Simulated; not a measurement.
Calculated ¹⁷O NMR of the central transition for H3OF

Cell: a COD entry, ions relaxed with PBE at fixed cell.

```cif
data_H3OF
_symmetry_space_group_name_H-M 'Pnma'
_symmetry_Int_Tables_number 62
_cell_length_a 6.2100
_cell_length_b 4.1720
_cell_length_c 6.1950
_cell_angle_alpha 90.000
_cell_angle_beta 90.000
_cell_angle_gamma 90.000
loop_
_atom_site_label
_atom_site_type_symbol
_atom_site_symmetry_multiplicity
_atom_site_Wyckoff_symbol
_atom_site_fract_x
_atom_site_fract_y
_atom_site_fract_z
H1 H 8 d 0.3883 0.4540 0.2647
H9 H 4 c 0.3027 0.2500 0.0476
O O 4 c 0.4138 0.2500 0.1728
F F 4 c 0.3518 0.7500 0.3771
```

One atom of each set is listed.

The numbers come from a DFT calculation (r2SCAN, plane waves and PAW, scalar-relativistic, 500 eV cutoff, Γ-centred 4×5×4 k-points, Fermi–Dirac smearing 0.02 eV).

¹⁷O has I = 5/2 and Q = -25.58 mb (Pyykkö 2018); at 21.1 T its Larmor frequency is ν₀ = 121.8 MHz. Only the quadrupole interaction is simulated: positions count from each site's isotropic chemical shift, and J coupling is left out, as are shift anisotropy and dipolar coupling, which fast spinning averages.

Simulated pattern of one O site (fast magic-angle spinning, Gaussian broadening 0.2 kHz):

offset (kHz), height and a bar:
```
   -6.807          0 
   -6.605          1 
   -6.402          5 ##
   -6.200          6 ##
   -5.997          6 ##
   -5.794          6 ##
   -5.592          6 ##
   -5.389          6 ##
   -5.187          6 ##
   -4.984          7 ##
   -4.782          7 ##
   -4.579          7 ##
   -4.376          8 ##
   -4.174         47 ##############
   -3.971         91 ###########################
   -3.769         61 ##################
   -3.566         50 ###############
   -3.364         45 #############
   -3.161         42 #############
   -2.959         41 ############
   -2.756         40 ############
   -2.553         40 ############
   -2.351         41 ############
   -2.148         42 #############
   -1.946         45 #############
   -1.743         48 ##############
   -1.541         54 ################
   -1.338         66 ####################
   -1.135        100 ##############################
   -0.933         98 #############################
   -0.730         11 ###
   -0.528          0
```

(1) Which |C_Q| and η does the pattern imply?

## Answers

(1) The pattern spans 5.67 kHz before broadening and its centre of gravity is at -2.62 kHz, which fixes P_Q; the places of the horns and steps fix η. That gives P_Q = 7.29 MHz, |C_Q| = 7.29 MHz and η = 0.03. The sign of C_Q can't be read from the pattern.

At O V_zz stands upright on the plane through its three neighbours (within 1°).

The largest force is 0.4 eV/Å, so the atoms aren't at the calculated equilibrium and relaxing them would move these values.

The run behind this (20 atoms in its input) needed 38 s of wall time on one thread of Arm Neoverse V2. Launch command: `dft run input.yaml --threads 1 --pin off --max-ram 2560MiB --backend cpu --events-out ev --progress --plain --runs-dir out`. The host was shared with other jobs. The program was a development build.
